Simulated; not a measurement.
Level of theory: DFT PBE, scalar-relativistic, plane waves, PAW. Settings: cutoff 420 eV, Γ-centred meshes spaced at most about 0.3 Å⁻¹, and about 0.25 Å⁻¹ or finer for metals (2π included), Gaussian smearing. No spin polarisation.

All energies are static (0 K, no zero-point motion).

Two forms of Sn3As2 were relaxed alike.

A.

```
Sn As
1.0
     4.99885    0.00000    0.00000
    -2.49942    4.32913    0.00000
     0.00000    0.00000    6.30799
Sn As
3 2
Direct
  0.00000 0.00000 0.00000
  0.33333 0.66667 0.68757
  0.66667 0.33333 0.31243
  0.33333 0.66667 0.22617
  0.66667 0.33333 0.77383
```

B.

```
Sn As
1.0
     2.09155    1.20756    8.74370
    -2.09155    1.20756    8.74370
     0.00000   -2.41511    8.74370
Sn As
3 2
Direct
  0.79005 0.79005 0.79005
  0.00000 0.00000 0.00000
  0.20995 0.20995 0.20995
  0.59918 0.59918 0.59918
  0.40082 0.40082 0.40082
```

Question: Which form is favoured at zero pressure, and by what margin per atom?

Answer: B is lower, by 122 meV/atom. A has space group P-3m1 (No. 164), 27.3 Å³/atom and no gap on its mesh; B has the anti-tetradymite type, space group R-3m (No. 166), 26.5 Å³/atom and no gap. Counting As atoms around Sn (those within 1.25 times the shortest such distance or 1.15 times the sum of covalent radii; a plus sign parts nearer from farther groups; the shortest distance is added where it is long for a bond; a slash parts the counts of unlike sites), A has Sn 4+1/6 from 3.2 Å and B has Sn 3/6. The denser one is the lower, and pressure would at first widen the difference. Both come from invented guesses.

The zero gap of P-3m1, R-3m may come from the functional, which often closes small gaps. Cells relaxed within their symmetry can be saddle points.
